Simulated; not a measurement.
Hf, dhcp: geometry optimisation

Computed with an electronic-structure code, DFT, LDA (PW92), plane waves (420 eV) with PAW, scalar-relativistic. The PAW files were generated under PBE, with cores re-solved for the functional.

k-point mesh 11×11×3, Fermi-Dirac smearing 0.1 eV, no spin polarisation. Cell and atoms relax.

Starting structure:

```yaml
crystal:
  lattice:
    - [3.1631972627, 0.0, 0.0]
    - [-1.5815986313, 2.7394091867, 0.0]
    - [0.0, 0.0, 10.3310022599]
  atoms:
    - { symbol: Hf, position: [0.0, 0.0, 0.0] }
    - { symbol: Hf, position: [0.0, 0.0, 0.5] }
    - { symbol: Hf, position: [0.3333333333, 0.6666666667, 0.25] }
    - { symbol: Hf, position: [0.6666666667, 0.3333333333, 0.75] }
hamiltonian:
  xc: lda
  pseudopotentials:
    kind: paw
    paw:
      Hf: "pseudopotentials/Hf.paw"
basis:
  ecutwfc: 420
  fft_grid_basis: typed
kpoints:
  mp_grid: { grid: [11, 11, 3], shift: [0, 0, 0] }
magnetization:
  spin_polarized: false
scf:
  occupations: { method: fermi_dirac, width: 0.1 }
relax:
  max_steps: 60
  f_tol: 0.01
  cell: {}
```

Q: What cell does the relaxation end in?

A: P6_3/mmc with a = 3.111 Å, c = 9.975 Å (c/a = 3.206); 20.90 Å³ per atom against 22.38 at the start (-6.6 %).

Q: How much energy does the relaxation gain?

A: 36.3 meV per atom.

Path of the relaxation (the plane waves are chosen anew near the end, which can shift the energy a little):

```
step  E − E(final) (meV/atom)  V (Å³/atom)  P (GPa)  max force (eV/Å)
   0                    36.30       22.380    -7.08             0.000
   1                    18.33       19.899     6.20             0.000
   2                    -0.04       20.982    -0.43             0.000
   3                    -0.27       20.910    -0.02             0.000
   4                    -0.29       20.904     0.02             0.000
   5                     0.00       20.904     0.02             0.000
```

Timing: the run behind this (4 atoms in its input) needed 20 s of wall time on 2 threads of Intel Xeon Platinum 8488C (Sapphire Rapids). Command: `dft run input.yaml --threads 2 --pin off --max-ram 5120MiB --backend cpu --events-out ev --progress --plain --runs-dir out`. The host was shared, and the program was a development build.
